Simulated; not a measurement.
**Mg₂CdO₃: which arrangement of Mg and Cd?**

Computed with an electronic-structure code, DFT PBE, scalar-relativistic, plane waves, PAW. All cells share a 420 eV cutoff and Γ-centred k meshes spaced about 0.3 Å⁻¹ or finer (0.25 for metals, 2π included). No spin polarisation.

Temperature and zero-point effects are left out. Each row is a relaxed arrangement of Mg and Cd on shared sites of the rock salt type. The column n gives the unlike atoms among the 12 nearest shared sites, averaged over those sites; energies count from the lowest row.

```
row       space group    source  atoms  n (of 12)  V (Å³/atom)  gap on mesh (eV)  ΔE (meV/atom)
  1   P-3m1 (No. 164)  invented      6       4.00        10.93              1.95            0.0
  2  I4/mmm (No. 139)  invented      6       5.33        11.23              1.14           59.2
  3     C2/m (No. 12)  invented     12       6.00        11.01              1.89              ?
  4     Immm (No. 71)  invented      6       6.67        11.08              1.65           25.6
  5     C2/c (No. 15)  invented     12       6.67        11.06              1.48           22.8
```

The cell of row 3:

```
Mg Cd O
1.0
     2.72572   -4.71146    0.00000
     2.72572    4.71146    0.00000
    -1.82585    0.00000    5.14620
Mg Cd O
4 2 6
Direct
  0.00000 0.00000 0.50000
  0.33468 0.66532 0.50000
  0.66532 0.33468 0.50000
  0.50000 0.50000 0.00000
  0.83252 0.16748 0.00000
  0.16748 0.83252 0.00000
  0.40842 0.09267 0.72508
  0.90733 0.59158 0.27492
  0.09267 0.40842 0.72508
  0.59158 0.90733 0.27492
  0.72418 0.72418 0.73841
  0.27582 0.27582 0.26159
```

**Question.** Estimate the missing energy, and say where the row ranks.

**Answer.** 14.6 meV/atom, above row 1 and below row 5. The count n alone doesn't order these rows. Rows 4 and 5 share n and still differ by 2.8 meV/atom, so farther pairs, strain or a change of electronic state count too. Row 3: Mg on a site of symmetry 2/m is surrounded by 4 O at 2.11 Å and 2 O at 2.29 Å; Mg on a site of symmetry 2 is surrounded by 6 O at 2.12–2.24 Å; around Cd lie 6 O at 2.31–2.34 Å, 9 Mg at 3.13–3.15 Å and 3 Cd at 3.14–3.16 Å; around O on a site of symmetry 1 lie 4 Mg at 2.11–2.24 Å and 2 Cd at 2.33–2.34 Å; 2 more sites not described.

Kohn–Sham gaps at this level usually fall short of measured ones. The lowest form computed is outside the table: Cmc2_1, 8 meV/atom below the lowest row. Only small cells were tried; in real samples the shared sites are often disordered. Some candidate types were left out of the draw beforehand, so a known form may be missing.

Wall time of the runs, where recorded: PBE cell relaxation (12 runs, 6 to 12 atoms), 7 s to 3.7 min each on one thread; PBE phonon run, 16 min on 3 threads. They ran on Arm Neoverse V2. Launch command of the longest: `dft run input.yaml --threads 3 --pin off --max-ram 7680MiB --backend cpu --events-out ev --progress --plain --runs-dir out`. The times give a sense of scale, and aren't a controlled comparison. The hosts were shared, and the program was a development build.
